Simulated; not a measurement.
An input:

```yaml
crystal:
  lattice:
    - [2.522652696, 0.0, 0.0]
    - [0.0, 2.522652696, 0.0]
    - [0.0, 0.0, 2.522652696]
  atoms:
    - { symbol: Si, position: [0.0, 0.0, 0.0] }
hamiltonian:
  xc: r2scan0
  pseudopotentials:
    kind: paw
    paw:
      Si: "pseudopotentials/Si.paw"
basis:
  ecutwfc: 500
  fft_grid_basis: typed
kpoints:
  mp_grid: { grid: [6, 6, 6], shift: [0, 0, 0] }
magnetization:
  spin_polarized: false
scf:
  occupations: { method: fermi_dirac, width: 0.1 }
```

Output

```
Engine: dft, aarch64-unknown-linux-gnu
Pseudopotentials: kind: paw
Pseudopotential: Si, paw, valence charge 4, recommended cutoff 500 eV (meta_gga) 
Functional definition: r2SCAN0
  parameter a = 0.25
  parameter k0 = 0.174
  parameter k1 = 0.065
  parameter a1 = 4.9479
  exchange = (1 - a)*r2scan_x(k0 = k0, k1 = k1, a1 = a1) + a*exact_x
  correlation = r2scan_c
Crystal: 1 atoms, lattice volume = 16.054 Å³
Basis set: ecut = 500 eV, 437 PW (Γ), exchange–correlation on 80×80×80 points (64 copies of the dense FFT grid, shifted against one another)
Bands: 6, of which v1, the nominal top of the filled ones, is band 2 counted from 1 (1 counted from 0)
Symmetry: 48 space group operations
Space group: Pm-3m (ITA 221), of the structure as read, at distance tolerance 2.5e-5 Å
k-points: 20 of 216
Non-local potential: Si, projectors of the file, l = 0: 2, l = 1: 2, l = 2: 2
PAW form: soft (Blöchl's): semilocal exchange-correlation on the pseudo side does not see the compensation charge
PAW frozen core: Si, regenerated for the run's functional, and the local potential with it (the file was generated under x = pbe(κ = 0.804, μ = 0.2195149727645171), c = pbe(β = 0.06672455060314922))
PAW one-centre angular grid: Si, 302 points (default); XC on 160 Gauss nodes
Initial density: superposition of atomic densities (neutral atoms: chi_scale 0, normalization atom), corrected by the library's trained network
Initial wavefunctions: pseudopotential atomic-orbital guess
Functional: x = r2scan, c = r2scan; τ floored in thin density (d = 2e-4 eV/Å³), warm-up for x = 0.75 r2scan + 0.25 exact, c = r2scan; τ floored in thin density (d = 2e-4 eV/Å³)
SCF iter   1: F=—  HF=-638.606487 eV  |F-HF|=—  |Δ(HF+E_count)|=         —  Δρ=3.90e-3  dr2=2.33e-3  dr2_τ=4.09e-3  ethr=1.77e-3  ⟨swp⟩=7.1  Hψ=599  notcnv=0
SCF iter   2: F=—  HF=-638.621188 eV  |F-HF|=—  |Δ(HF+E_count)|=   1.47e-2  Δρ=1.99e-3  dr2=4.51e-4  dr2_τ=2.39e-6  ethr=5.82e-5  ⟨swp⟩=3.1  Hψ=289  notcnv=0  defer=1
iter 3 solved again at ethr=9.70e-8 eV; its pass at ethr=1.13e-5 eV (dr2=3.88e-6 eV) is discarded
SCF iter   3: F=—  HF=-638.621202 eV  |F-HF|=—  |Δ(HF+E_count)|=   1.39e-5  Δρ=2.11e-4  dr2=4.04e-6  dr2_τ=1.77e-7  ethr=9.70e-8  ⟨swp⟩=3.2  Hψ=364  notcnv=0
SCF iter   4: F=—  HF=-638.621205 eV  |F-HF|=—  |Δ(HF+E_count)|=   2.63e-6  Δρ=2.29e-5  dr2=2.26e-8  dr2_τ=1.15e-9  ethr=9.70e-8  ⟨swp⟩=2.2  Hψ=173  notcnv=0
SCF iter   5: F=-638.621205 eV  HF=-638.621205 eV  |F-HF|=1.62e-9  |Δ(HF+E_count)|=   1.26e-7  Δρ=3.11e-6  dr2=4.98e-10  dr2_τ=2.61e-11  ethr=5.66e-10  ⟨swp⟩=3.7  Hψ=223  notcnv=0
SCF 1 converged in 5 iterations: F = -638.621205 eV  dr2 = 4.98e-10
Initial density: handed on by an earlier stage of this run
Initial wavefunctions: those handed on with the density
Functional: x = 0.75 r2scan + 0.25 exact, c = r2scan; τ floored in thin density (d = 2e-4 eV/Å³)
Frozen-core exchange: fock
iter 1 solved again at ethr=2.97e-5 eV; its pass at ethr=1.00e-1 eV (dr2=1.19e-3 eV) is discarded
SCF iter   1: F=—  HF=-638.335940 eV  |F-HF|=—  |Δ(HF+E_count)|=         —  Δρ=2.24e-3  dr2=1.73e-3  dr2_τ=1.37e-5  ethr=2.97e-5  ⟨swp⟩=4.2  Hψ=613  notcnv=0
SCF iter   2: F=—  HF=-638.335540 eV  |F-HF|=—  |Δ(HF+E_count)|=   4.00e-4  Δρ=9.52e-4  dr2=8.31e-4  dr2_τ=7.73e-7  ethr=2.74e-5  ⟨swp⟩=2.0  Hψ=164  notcnv=0
SCF iter   3: F=—  HF=-638.335507 eV  |F-HF|=—  |Δ(HF+E_count)|=   3.28e-5  Δρ=6.58e-5  dr2=6.36e-4  dr2_τ=7.78e-9  ethr=4.81e-6  ⟨swp⟩=2.5  Hψ=174  notcnv=0
SCF iter   4: F=—  HF=-638.337440 eV  |F-HF|=—  |Δ(HF+E_count)|=   1.93e-3  Δρ=2.17e-4  dr2=1.18e-4  dr2_τ=9.79e-8  ethr=5.34e-9  ⟨swp⟩=4.7  Hψ=376  notcnv=0
SCF iter   5: F=—  HF=-638.337800 eV  |F-HF|=—  |Δ(HF+E_count)|=   3.60e-4  Δρ=1.19e-4  dr2=1.58e-5  dr2_τ=4.96e-8  ethr=5.34e-9  ⟨swp⟩=3.7  Hψ=233  notcnv=0
Mixer restart at iter 5: flushing history
SCF iter   6: F=-638.337832 eV  HF=-638.337832 eV  |F-HF|=7.60e-8  |Δ(HF+E_count)|=   3.24e-5  Δρ=2.88e-5  dr2=2.43e-7  dr2_τ=3.03e-9  ethr=5.34e-9  ⟨swp⟩=4.0  Hψ=236  notcnv=0
SCF 2 stopped early in 6 iterations: F = -638.337832 eV  dr2 = 2.43e-7
hybrid outer 1: dexx = +3.465e-3 eV, tail = 7.25e-7 eV
Frozen-core exchange: fock
SCF iter   1: F=—  HF=-638.337823 eV  |F-HF|=—  |Δ(HF+E_count)|=         —  Δρ=1.38e-5  dr2=1.56e-6  dr2_τ=8.40e-10  ethr=9.06e-8  ⟨swp⟩=3.9  Hψ=337  notcnv=0
iter 2 solved again at ethr=4.35e-11 eV; its pass at ethr=5.28e-10 eV (dr2=1.74e-9 eV) is discarded
SCF iter   2: F=—  HF=-638.337842 eV  |F-HF|=—  |Δ(HF+E_count)|=   1.81e-5  Δρ=4.98e-6  dr2=4.73e-7  dr2_τ=9.40e-11  ethr=4.35e-11  ⟨swp⟩=2.0  Hψ=388  notcnv=0
SCF iter   3: F=-638.337842 eV  HF=-638.337842 eV  |F-HF|=4.09e-11  |Δ(HF+E_count)|=   8.69e-7  Δρ=4.27e-6  dr2=3.27e-9  dr2_τ=1.81e-11  ethr=4.35e-11  ⟨swp⟩=4.3  Hψ=258  notcnv=0
SCF 3 converged in 3 iterations: F = -638.337842 eV  dr2 = 3.27e-9
hybrid outer 2: dexx = +2.378e-8 eV, tail = 6.88e-9 eV, Δε = 1.45e-3 eV (about 2.09e-4 eV left of the loop's levels)
hybrid SCF converged: 2 outer / 9 inner (+5 warm-up), last move |dexx| = 2.38e-8 eV, tail = 6.88e-9 eV
Stability not checked: this state was not tested for a lower state beside it, because the functional holds exact exchange (a hybrid, or Hartree-Fock), whose exchange loop this test does not read (fock_operator; see scf.lower_state_search)
Free energy (F): -638.337842 eV
Frozen-core exchange: fock
Harris-Foulkes:  -638.337842 eV  (|F-HF|=4.09e-11)
Internal energy: -638.325044 eV  (E = F + TS)
E sigma→0 (E₀):  -638.331443 eV
Entropy (-TS):   -0.012798 eV (-12.798 meV/atom)
Fermi energy:    9.166787 eV
--- Per-component energies (eV) ---
  E_band       = 9.177275
  E_kinetic    = 40.379150
  E_local      = -4.602894  (includes V_loc(G=0)·N_el)
  E_nonlocal   = 24.384037
  E_hartree    = 1.683294
  E_xc         = -40.459709
  E_vxc        = -38.632079  (∫ρ·V_xc dr)
  E_exx        = -6.956605  (= α·E_x^exact, valence–valence)
  E_paw        = -523.078240  (= ΣΔE_a)
  E_vpaw       = -3.049582  (= ΣTr[D̂ρ^β])
  E_aug_tail   = 0.000005  (compensation charges beyond the density's cutoff)
  E_vtau       = 1.245224  (kinetic-family band-sum trace: ∫τ·v_τ [+ j·A + Jᵃ·Aᵃ] dr)
  E_ewald      = -129.565446
  E_core_change = -0.108635  (= ΣΔE_core)
  E_smearing   = -0.012798  (= −TS)
  E_closure    = -0.000000  (closes the sum)
  Σ components = -638.337842   (vs F -638.337842, Δ=0.00e0)
--- Band table (eV; the first three rows and the last of 20) ---
  k-point 0: bands = ["-7.0385", "17.7355", "17.7355", "18.1678"]
  k-point 1: bands = ["-6.3357", "11.3983", "18.2820", "18.7331"]
  k-point 2: bands = ["-4.2462", "4.6853", "19.6883", "20.3510"]
  k-point 19: bands = ["9.6218", "9.6218", "9.6218", "13.7445"]
  guard bands above this table: 2 of the run's 6 bands. The solve was not asked for them (output.publish_guard_bands: true or output.eigenvalues: true publishes all)
```

Launched by

```sh
dft run input.yaml --threads 4 --pin off --max-ram 8192MiB --backend cpu --events-out ev --progress --plain --runs-dir out
```

On 4 threads of Arm Neoverse V1 (shared host) this took about 1.9 s of wall time and 5.4 s of CPU time, with 0.52 GiB at the peak.
